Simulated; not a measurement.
input.yaml

```yaml
crystal:
  lattice:
    - [3.5055175726, 0.0, 0.0]
    - [-1.7527587863, 3.0358672713, 0.0]
    - [0.0, 0.0, 5.6309532441]
  atoms:
    - { symbol: Er, position: [0.3333333333, 0.6666666667, 0.25], spin: 3.321 }
    - { symbol: Er, position: [0.6666666667, 0.3333333333, 0.75], spin: -2.629 }
hamiltonian:
  xc: r2scan
  pseudopotentials:
    kind: paw
    paw:
      Er: "pseudopotentials/Er.paw"
basis:
  ecutwfc: 500
  fft_grid_basis: typed
kpoints:
  mp_grid: { grid: [13, 13, 7], shift: [0, 0, 0] }
magnetization:
  spin_polarized: true
scf:
  occupations: { method: fermi_dirac, width: 0.05 }
output:
  stress: true
```

and its output:

```
Warning: where an SCF of this run starts from atoms to list the orders of its open shells, Er (site 0, from 0) starts with 2.52 μB on its 4f shell and 0.52 μB on its 5d shell, in the place of the 3.32 μB that the deck gives it: its open shells can hold no more by Hund's first rule. To start from spheres of the given moment, type scf.initial_density.shell_occupations: []
Engine: dft, x86_64-unknown-linux-gnu
Pseudopotentials: kind: paw
Pseudopotential: Er, paw, valence charge 22, recommended cutoff 500 eV (meta_gga) 
Functional definition: r2SCAN
  parameter k0 = 0.174
  parameter k1 = 0.065
  parameter a1 = 4.9479
  exchange = r2scan_x(k0 = k0, k1 = k1, a1 = a1)
  correlation = r2scan_c
Crystal: 2 atoms, lattice volume = 59.926 Å³
Basis set: ecut = 500 eV, 1545 PW (Γ), exchange–correlation on 108×108×180 points (64 copies of the dense FFT grid, shifted against one another)
Bands: 30, of which v1, the nominal top of the filled ones, is band 22 counted from 1 (21 counted from 0)
Symmetry: 12 space group operations
Space group: P-6m2 (ITA 187), of the structure as read, at distance tolerance 3.9e-5 Å
Magnetic group: BNS 187.209 (UNI 1439), of the structure as read, at distance tolerance 3.9e-5 Å
k-points: 84 of 1183 (time reversal used)
Non-local potential: Er, projectors of the file, l = 0: 3, l = 1: 2, l = 2: 2, l = 3: 3
PAW form: soft (Blöchl's): semilocal exchange-correlation on the pseudo side does not see the compensation charge
PAW frozen core: Er, regenerated for the run's functional (the file was generated under x = pbe(κ = 0.804, μ = 0.2195149727645171), c = pbe(β = 0.06672455060314922))
PAW one-centre angular grid: Er, 2702 points (default); XC on 160 Gauss nodes
Initial density: superposition of atomic densities (chi_scale 0.1, normalization cell)
Starting moments: Σ|m| = 5.95 μB on 2 of 2 sites
Initial wavefunctions: pseudopotential atomic-orbital guess
Functional: x = r2scan, c = r2scan; τ floored in thin density (d = 2e-4 eV/Å³)
iter 1 solved again at ethr=6.02e-4 eV; its pass at ethr=3.10e-3 eV (dr2=2.65e-1 eV) is discarded
SCF iter   1: F=—  HF=-24194.629732 eV  |F-HF|=—  |Δ(HF+E_count)|=         —  Δρ=1.53e-2 (↑1.53e-2 ↓1.43e-2)  dr2=2.60e-1  dr2_τ=5.85e-3  dr2_m=4.23e-2  M=0.205 μB ∫|m|=5.299 μB  β_m=0.60  ethr=6.02e-4  ⟨swp⟩=2.1  Hψ=31486  notcnv=0
Mixer restart at iter 1: flushing history
spin=Collinear: Kerker preconditioning applied to the charge; magnetization (m = ρ↑ − ρ↓) channel mixes plain (no charge-response kernel on spin).
...
SCF iter   3: F=-24198.458935 eV  HF=-24198.800445 eV  |F-HF|=3.42e-1  |Δ(HF+E_count)|=   3.72e-1  Δρ=1.84e-2 (↑1.02e-2 ↓1.84e-2)  dr2=3.26e-1  dr2_τ=1.28e-4  dr2_m=6.27e-2  M=0.870 μB ∫|m|=6.661 μB  ethr=2.27e-6  ⟨swp⟩=3.0  Hψ=105509  notcnv=0
SCF iter   4: F=-24198.846052 eV  HF=-24198.852389 eV  |F-HF|=6.34e-3  |Δ(HF+E_count)|=   5.19e-2  Δρ=2.61e-3 (↑2.61e-3 ↓1.54e-3)  dr2=6.49e-3  dr2_τ=4.83e-6  dr2_m=1.22e-3  M=1.115 μB ∫|m|=6.826 μB  ethr=2.27e-6  ⟨swp⟩=2.2  Hψ=88458  notcnv=0
SCF iter   5: F=-24198.852133 eV  HF=-24198.852394 eV  |F-HF|=2.61e-4  |Δ(HF+E_count)|=   4.98e-6  Δρ=7.98e-4 (↑7.98e-4 ↓2.36e-4)  dr2=3.06e-4  dr2_τ=4.50e-7  dr2_m=1.01e-4  M=1.142 μB ∫|m|=6.832 μB  ethr=2.27e-6  ⟨swp⟩=2.1  Hψ=55535  notcnv=0
SCF iter   6: F=-24198.854253 eV  HF=-24198.854253 eV  |F-HF|=8.40e-7  |Δ(HF+E_count)|=   1.86e-3  Δρ=1.77e-4 (↑1.03e-4 ↓1.77e-4)  dr2=2.12e-5  dr2_τ=5.05e-7  dr2_m=5.41e-6  M=1.133 μB ∫|m|=6.822 μB  ethr=1.70e-6  ⟨swp⟩=3.0  Hψ=86881  notcnv=0
SCF iter   7: F=-24198.845537 eV  HF=-24198.864290 eV  |F-HF|=1.88e-2  |Δ(HF+E_count)|=   1.00e-2  Δρ=3.73e-3 (↑2.63e-3 ↓3.73e-3)  dr2=1.66e-2  dr2_τ=7.79e-6  dr2_m=2.69e-3  M=1.042 μB ∫|m|=6.779 μB  ethr=1.19e-7  ⟨swp⟩=2.7  Hψ=106455  notcnv=0
SCF iter   8: F=-24198.864347 eV  HF=-24198.865071 eV  |F-HF|=7.23e-4  |Δ(HF+E_count)|=   7.81e-4  Δρ=9.86e-4 (↑3.24e-4 ↓9.86e-4)  dr2=7.13e-4  dr2_τ=9.14e-7  dr2_m=1.52e-4  M=1.075 μB ∫|m|=6.780 μB  ethr=2.27e-6  ⟨swp⟩=2.3  Hψ=71147  notcnv=0
SCF iter   9: F=-24198.866655 eV  HF=-24198.866657 eV  |F-HF|=2.47e-6  |Δ(HF+E_count)|=   1.59e-3  Δρ=8.97e-5 (↑8.97e-5 ↓6.10e-5)  dr2=6.51e-6  dr2_τ=1.37e-7  dr2_m=1.43e-6  M=1.080 μB ∫|m|=6.783 μB  ethr=2.27e-6  ⟨swp⟩=2.3  Hψ=73176  notcnv=0
SCF iter  10: F=-24198.866930 eV  HF=-24198.866942 eV  |F-HF|=1.17e-5  |Δ(HF+E_count)|=   2.85e-4  Δρ=9.14e-5 (↑5.36e-5 ↓9.14e-5)  dr2=1.04e-5  dr2_τ=1.01e-7  dr2_m=1.01e-6  M=1.081 μB ∫|m|=6.784 μB  ethr=3.02e-8  ⟨swp⟩=2.9  Hψ=82918  notcnv=0
SCF iter  11: F=-24198.866943 eV  HF=-24198.866943 eV  |F-HF|=1.99e-7  |Δ(HF+E_count)|=   1.46e-6  Δρ=8.55e-6 (↑8.21e-6 ↓8.55e-6)  dr2=2.52e-7  dr2_τ=1.40e-9  dr2_m=2.28e-8  M=1.082 μB ∫|m|=6.786 μB  ethr=3.87e-8  ⟨swp⟩=2.0  Hψ=58225  notcnv=0
SCF iter  12: F=-24198.866945 eV  HF=-24198.866945 eV  |F-HF|=1.47e-8  |Δ(HF+E_count)|=   1.63e-6  Δρ=2.97e-6 (↑2.97e-6 ↓2.86e-6)  dr2=2.08e-8  dr2_τ=3.78e-10  dr2_m=1.42e-9  M=1.083 μB ∫|m|=6.786 μB  ethr=2.27e-10  ⟨swp⟩=3.6  Hψ=89285  notcnv=0
SCF iter  13: F=-24198.866945 eV  HF=-24198.866945 eV  |F-HF|=1.48e-8  |Δ(HF+E_count)|=  4.37e-11  Δρ=2.98e-6 (↑2.98e-6 ↓2.87e-6)  dr2=2.10e-8  dr2_τ=3.82e-10  dr2_m=1.42e-9  M=1.083 μB ∫|m|=6.786 μB  ethr=4.72e-11  ⟨swp⟩=2.8  Hψ=103904  notcnv=0
SCF 4 converged in 13 iterations: F = -24198.866945 eV  dr2 = 2.10e-8
iter 1 solved again at ethr=4.77e-11 eV; its pass at ethr=3.10e-3 eV (dr2=2.10e-8 eV) is discarded
SCF iter   1: F=-24198.866945 eV  HF=-24198.866945 eV  |F-HF|=1.49e-8  |Δ(HF+E_count)|=         —  Δρ=2.99e-6 (↑2.99e-6 ↓2.88e-6)  dr2=2.10e-8  dr2_τ=3.83e-10  dr2_m=1.43e-9  M=1.083 μB ∫|m|=6.786 μB  β_m=1.20  ethr=4.77e-11  ⟨swp⟩=1.8  Hψ=96918  notcnv=0
spin=Collinear: Kerker preconditioning applied to the charge; magnetization (m = ρ↑ − ρ↓) channel mixes plain (no charge-response kernel on spin).
SCF iter   2: F=-24198.866945 eV  HF=-24198.866945 eV  |F-HF|=2.50e-7  |Δ(HF+E_count)|=   1.35e-8  Δρ=1.66e-5 (↑8.51e-6 ↓1.66e-5)  dr2=2.80e-7  dr2_τ=1.13e-10  dr2_m=3.96e-8  M=1.083 μB ∫|m|=6.786 μB  β_m=1.20  ethr=4.77e-11  ⟨swp⟩=6.6  Hψ=89386  notcnv=0  κ⁻¹=1.0e0(r=1)
SCF iter   3: F=-24198.866945 eV  HF=-24198.866945 eV  |F-HF|=3.60e-7  |Δ(HF+E_count)|=   3.47e-9  Δρ=2.00e-5 (↑1.01e-5 ↓2.00e-5)  dr2=3.83e-7  dr2_τ=1.47e-10  dr2_m=6.09e-8  M=1.083 μB ∫|m|=6.786 μB  β_m=1.20  ethr=4.77e-11  ⟨swp⟩=1.0  Hψ=19322  notcnv=0  κ⁻¹=1.0e-3(r=2)
SCF iter   4: F=-24198.866945 eV  HF=-24198.866945 eV  |F-HF|=2.03e-7  |Δ(HF+E_count)|=  7.28e-10  Δρ=1.48e-5 (↑6.97e-6 ↓1.48e-5)  dr2=2.08e-7  dr2_τ=8.13e-11  dr2_m=3.27e-8  M=1.083 μB ∫|m|=6.786 μB  β_m=1.20  ethr=4.77e-11  ⟨swp⟩=2.2  Hψ=24930  notcnv=0  κ⁻¹=4.5e-4(r=3)
SCF iter   5: F=-24198.866945 eV  HF=-24198.866945 eV  |F-HF|=4.55e-10  |Δ(HF+E_count)|=   3.46e-9  Δρ=1.73e-6 (↑1.73e-6 ↓7.78e-7)  dr2=2.70e-9  dr2_τ=1.24e-11  dr2_m=4.34e-10  M=1.083 μB ∫|m|=6.786 μB  ethr=4.77e-11  ⟨swp⟩=4.1  Hψ=85557  notcnv=0
SCF 5 converged in 5 iterations: F = -24198.866945 eV  dr2 = 2.70e-9
Symmetry: 1 space group operations
k-points: 592 of 1183 (time reversal used)
```

The calculation hadn't finished when its time ran out.

Open f shells have many self-consistent states, so the state found may not be the lowest.

Run time: the r2SCAN equation of state behind this (2 atoms in its input) was stopped at its time limit after 12 min of wall time on 4 threads (processor not recorded). The program was a development build.
